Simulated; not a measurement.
Free-standing sheet of Gd2CCl2, relaxed with PBE+D3(BJ):

```yaml
crystal:
  lattice:
    - [3.73440, 0.00000, 0.00000]
    - [-1.86720, 3.23408, 0.00000]
    - [0.00000, 0.00000, 36.79431]
  periodic: [true, true, false]
  atoms:
    - { symbol: Gd, position: [0.33333, 0.66667, 0.49925] }
    - { symbol: Gd, position: [0.66667, 0.33333, 0.42481] }
    - { symbol: C, position: [0.00000, 0.00000, 0.46203] }
    - { symbol: Cl, position: [0.66667, 0.33333, 0.54709] }
    - { symbol: Cl, position: [0.33333, 0.66667, 0.37697] }
```

All runs: unnamed code, plane waves and PAW. First level: PBE+D3(BJ), scalar-relativistic. Cutoff 420 eV; k points 12×12×1 on the computed 5-atom cell (Γ-centred); Gaussian smearing, width 0.02 eV; collinear spin with starting moments 7.6 7.6 -0.1 0.0 0.0 μB. The sheet is isolated along c (Coulomb cut-off).

| Item | Value |
| --- | --- |
| Band gap on the sampled k points | 0.49 eV |
| Least direct gap | 0.50 eV (nearly direct) |
| Ionisation potential from the Kohn-Sham band edge | 5.70 eV |
| Electron affinity from the Kohn-Sham band edge | 5.20 eV |
| Moment | 14.00 μB per cell |

Q: What does PBE+D3(BJ) with spin-orbit coupling give at the same atoms (12×12×1 mesh, 420 eV, moments along c)?

A: Band gap on the sampled k points 0.48 eV; least direct gap 0.48 eV (the gap is direct); ionisation potential from the Kohn-Sham band edge 5.68 eV; electron affinity from the Kohn-Sham band edge 5.20 eV.

The easy axis wasn't searched, and levels with spin-orbit coupling depend on the moments' direction.

Without a Hubbard U the f levels lie too near the Fermi level, so gaps, band edges and the localisation of f electrons are unreliable. The sheet is a generated trial structure of the M2XT2 type, which may not exist. Gaps are read on the k points sampled, so a band crossing between them can be missed.

Wall time of the runs with 5 atoms in the input: PBE+D3(BJ) single point, 70 s; PBE+D3(BJ) single point with spin-orbit coupling, 4.2 min. They ran on 4 threads of Arm Neoverse V2. Launch command: `dft run input.yaml --threads 4 --pin off --max-ram 10240MiB --backend cpu --events-out ev --progress --plain --runs-dir out`. This isn't a like-for-like benchmark. The hosts were shared with other jobs. The program was a development build.
